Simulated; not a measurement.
Theory: DFT PBE, scalar-relativistic, plane waves, PAW. All cells share a 420 eV cutoff and Γ-centred k meshes spaced at most about 0.3 Å⁻¹ (about 0.25 or finer for metals, 2π included). Spin is collinear in cells that carry moments; the others ran without spin or lost their moments.

These are static total energies at zero pressure.

Two forms of InCo3N4 were relaxed alike.

A. (no moments)

```xyz
8
Lattice="5.0433 0.0000 0.0000 0.0000 5.0433 0.0000 0.0000 0.0000 4.6823" Properties=species:S:1:pos:R:3 pbc="T T T"
In    0.0000    0.0000    0.0000
Co    2.5217    0.0000    0.0000
Co    0.0000    2.5217    0.0000
Co    2.5217    2.5217    0.0000
N     0.0000    2.5217    1.7637
N     2.5217    0.0000    2.9187
N     0.0000    2.5217    2.9187
N     2.5217    0.0000    1.7637
```

B. (parallel moments up to 0.8 μB)

```xyz
8
Lattice="5.1000 0.0000 0.0000 0.0000 5.1000 0.0000 0.0000 0.0000 4.6797" Properties=species:S:1:pos:R:3 pbc="T T T"
In    0.0000    0.0000    0.0000
Co    2.5500    0.0000    0.0000
Co    0.0000    2.5500    0.0000
Co    2.5500    2.5500    0.0000
N     0.0000    2.5500    1.7613
N     2.5500    0.0000    2.9183
N     0.0000    2.5500    2.9183
N     2.5500    0.0000    1.7613
```

Question: Which magnetic state is lower, and by how much?

Answer: B is lower, by 122 meV/atom. The two are one arrangement of atoms in two magnetic states, so this is the energy between those states, with the strain that each brings. A has space group P4/mmm (No. 123), 14.9 Å³/atom and no gap on its mesh; B has space group P4/mmm (No. 123), 15.2 Å³/atom and no gap. Even the lower one lies +0.38 eV/atom against the reference forms of the elements (uncorrected), so neither is stable at this level. Both come from invented guesses.

Another magnetic order may lie lower.
